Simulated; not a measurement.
## La on a P site + P on a La site in LaNi2P2

All numbers are calculated (PBE, no spin polarisation, no spin-orbit coupling; PAW set soft_2, 420 eV, k-mesh 4×4×2 shifted by half a step), not measured.

The relaxed host crystal (no gap at this level of theory):

```cif
data_structure
_symmetry_space_group_name_H-M 'P 1'
_symmetry_Int_Tables_number 1
_cell_length_a 5.6068
_cell_length_b 5.6068
_cell_length_c 5.6068
_cell_angle_alpha 138.092
_cell_angle_beta 138.092
_cell_angle_gamma 60.762
_cell_volume 77.78
loop_
_atom_site_label
_atom_site_type_symbol
_atom_site_fract_x
_atom_site_fract_y
_atom_site_fract_z
_atom_site_occupancy
La1 La 0.00000 0.00000 0.00000 1
Ni1 Ni 0.75000 0.25000 0.50000 1
Ni2 Ni 0.25000 0.75000 0.50000 1
P1 P 0.36831 0.36831 0.00000 1
P2 P 0.63169 0.63169 0.00000 1
```

Supercell of 20 atoms, rows of the matrix [[-1,1,0],[-1,-1,-2],[-1,-1,0]] times the cell vectors; La on a P site at (0.368, 0.368, 0.000); P on a La site at (0.000, 1.000, -1.000) in fractions of the cell above. Atoms are relaxed at the host's cell, from a start shaken by 0.03 Å near the defect.

Distances from the La atom (Å), by shell of the perfect crystal:

```csv
shell,perfect crystal,"relaxed, charge 0"
4 Ni,2.31,2.58
1 P,2.55,3.00
```

The largest move of an atom from its ideal place is 0.9 Å, so the cell rearranged and didn't merely relax.

| charge | gap of the cell on the mesh (eV) |
| --- | --- |
| 0 | 0.16 |

No formation energy is given, since most atoms moved, by that rearrangement or by a distortion of the host itself.

Relaxed cell at charge 0:

```
LaNi2P2 La_P+P_La charge 0
1.0
     4.0102   -4.0102    0.0000
    -4.0102   -4.0102    0.0000
     0.0000    0.0000   -9.6738
La P Ni
4 8 8
Direct
  0.0004 0.9992 0.0020
  0.5009 0.9993 0.4755
  0.0003 0.4993 0.4755
  0.0019 0.9992 0.6616
  0.5003 0.4993 0.0800
  0.5005 0.9992 0.1142
  0.5002 0.4994 0.6172
  0.0004 0.4992 0.1142
  0.0001 0.4992 0.8669
  0.5005 0.4992 0.3736
  0.5007 0.9992 0.8668
  0.0006 0.9993 0.3513
  0.7323 0.2673 0.2229
  0.2913 0.2901 0.7769
  0.2686 0.7310 0.2229
  0.7100 0.7088 0.7760
  0.2686 0.2673 0.2229
  0.7107 0.2890 0.7750
  0.7324 0.7311 0.2229
  0.2906 0.7090 0.7760
```

Caveats: most atoms moved far, the host may distort by itself; small supercell, so energies and levels can be off by tenths of an eV; one random start near the defect, so other minima are possible.

Wall time of the runs, where recorded: PBE single point (20 atoms), 1.4 s; PBE cell relaxation (2 runs, 5 atoms), 3.8 to 12 s each; PBE relaxation (20 atoms), 1.7 min. They ran on 8 threads of Intel Xeon 6975P-C (Granite Rapids). Launch command: `dft run input.yaml --threads 8 --pin off --max-ram 14336MiB --backend cpu --events-out ev --progress --plain --runs-dir out`. Each time covers all that its run computed. The machines were shared, and the program was a development build.
